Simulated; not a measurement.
Nb, omega (AlB2-type): geometry optimisation

The calculation used DFT, r2SCAN, plane waves (500 eV) with PAW, scalar-relativistic. (PAW data from PBE, frozen cores regenerated.)

k-point mesh 8×8×11, Fermi-Dirac smearing 0.05 eV, starting moments 1.00 ×3 μB. Cell and atoms relax.

Starting structure:

```
CELL_PARAMETERS angstrom
4.66588 0.00000 0.00000
-2.33294 4.04077 0.00000
0.00000 0.00000 2.86018
ATOMIC_POSITIONS crystal
Nb 0.00000 0.00000 0.00000
Nb 0.33333 0.66667 0.50000
Nb 0.66667 0.33333 0.50000
```

Q: The pressure at the start is 3.9 GPa. By how much does the volume change?

A: From 17.98 to 18.36 Å³ per atom, 2.1 %. The final cell has a = 4.877 Å, c = 2.674 Å (c/a = 0.548).

Q: How much energy does the relaxation gain?

A: 121.1 meV per atom.

Path of the relaxation (the plane waves are chosen anew near the end, which can shift the energy a little):

```
step  E − E(final) (meV/atom)  V (Å³/atom)  P (GPa)  max force (eV/Å)
   0                   121.14       17.975     3.92             0.000
   1                     5.51       18.478    -1.27             0.000
   2                     1.68       18.207     1.52             0.000
   3                     0.43       18.375    -0.15             0.000
   4                     0.41       18.359     0.00             0.000
   5                     0.00       18.359     0.01             0.000
```

Q: Which magnetic state does it end in?

A: non-magnetic.

Cost: a run of the r2SCAN relaxation behind this (3 atoms in its input) took 90 s of wall time on 2 threads of Arm Neoverse V2, with a peak memory of 0.58 GiB. The command was `dft run input.yaml --threads 2 --pin off --max-ram 6144MiB --backend cpu --events-out ev --progress --plain --runs-dir out`. The host was shared, so the time is rough. The program was a development build.
